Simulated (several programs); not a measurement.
# What each method gives for LaP (rocksalt)

LaP in the rocksalt structure, relaxed with r2SCAN in the unnamed code, was computed with several methods. Space group Fm-3m (No. 225), cubic; a = 6.075 Å in the conventional setting, 28.02 Å³ an atom. Around La lie 6 P at 3.04 Å; around P lie 6 La at 3.04 Å. No spin polarisation and no zero-point or thermal motion.

```cif
data_structure
_symmetry_space_group_name_H-M 'Fm-3m'
_symmetry_Int_Tables_number 225
_cell_length_a 6.0749
_cell_length_b 6.0749
_cell_length_c 6.0749
_cell_angle_alpha 90.000
_cell_angle_beta 90.000
_cell_angle_gamma 90.000
_cell_volume 224.19
loop_
_atom_site_label
_atom_site_type_symbol
_atom_site_symmetry_multiplicity
_atom_site_Wyckoff_symbol
_atom_site_fract_x
_atom_site_fract_y
_atom_site_fract_z
_atom_site_occupancy
La1 La 4 a 0.00000 0.00000 0.00000 1
P1 P 4 b 0.50000 0.00000 0.00000 1
```

Gaps and times are for a single point on this cell; volume and bulk modulus come from each method's own relaxation or energy curve at fixed shape. Times are rough, from shared hosts (Arm Neoverse N1; Arm Neoverse V1). PM7 (MOPAC), GFN1-xTB (tblite), GFN2-xTB (tblite) treat a cluster of cells at its zone centre, which samples few k points: where these miss a band edge, the gap comes out too large for that reason alone. Gaps from k meshes are read at a limited set of points (mesh, symmetry points, PBE's band edges), so each method's own least gap may be somewhat smaller. xTB and the PM methods were fitted mostly to molecules, and can miss a solid's gap by electronvolts. Times of the plane-wave ladder aren't listed, since it ran on unlike processors and cards. d marks a direct gap, i an indirect one (no mark: not told apart), a dash a value that wasn't computed or didn't pass its checks.

```tsv
method	kind	gap (eV)	own volume (Å³/atom)	bulk modulus (GPa)	atoms computed	processor time
PBEsol	semilocal	–	26.77	–	2	–
light PBE (260 eV and a coarse mesh)	light plane-wave	overlap 0.12	–	–	2	1.2 s
LDA	semilocal	overlap 0.20	26.24	–	2	–
PBE	semilocal	overlap 0.11	27.74	73	2	–
r2SCAN	semilocal	0.11 i	28.02	76	2	–
PBE+SOC	semilocal	overlap 0.14	–	–	2	–
GFN1-xTB (tblite)	tight binding	0	–	–	cluster	–
GFN2-xTB (tblite)	tight binding	0	–	–	cluster	–
PM7 (MOPAC)	semi-empirical	4.86	–	–	cluster	–
HSE06	hybrid	0.16 i	27.83	–	2	–
PBE0	hybrid	0.73 i	–	–	2	–
HSE06+SOC	hybrid	0.11 i	–	–	2	–
```

Against HSE06 (0.16 eV) and with closed or daggered gaps left aside, the nearest gap at the points sampled is that of HSE06+SOC (-0.05 eV) and the farthest that of PM7 (MOPAC) (+4.70 eV). HSE06 is only a yardstick of convenience, and nearness to it can be luck.

Volumes against r2SCAN's: PBEsol -4.5 %, LDA -6.4 %, PBE -1.0 %, HSE06 -0.7 %.

Runs without a result: PBE/single zeta (GPAW) (single point).

With PBE the bands overlap or touch, or nearly. Semilocal functionals can close a real gap, so this doesn't show a metal; small gaps of other methods may in turn close between the points read or with spin-orbit coupling, and the solid may be a semimetal.

Only the rows marked +SOC include spin-orbit coupling.
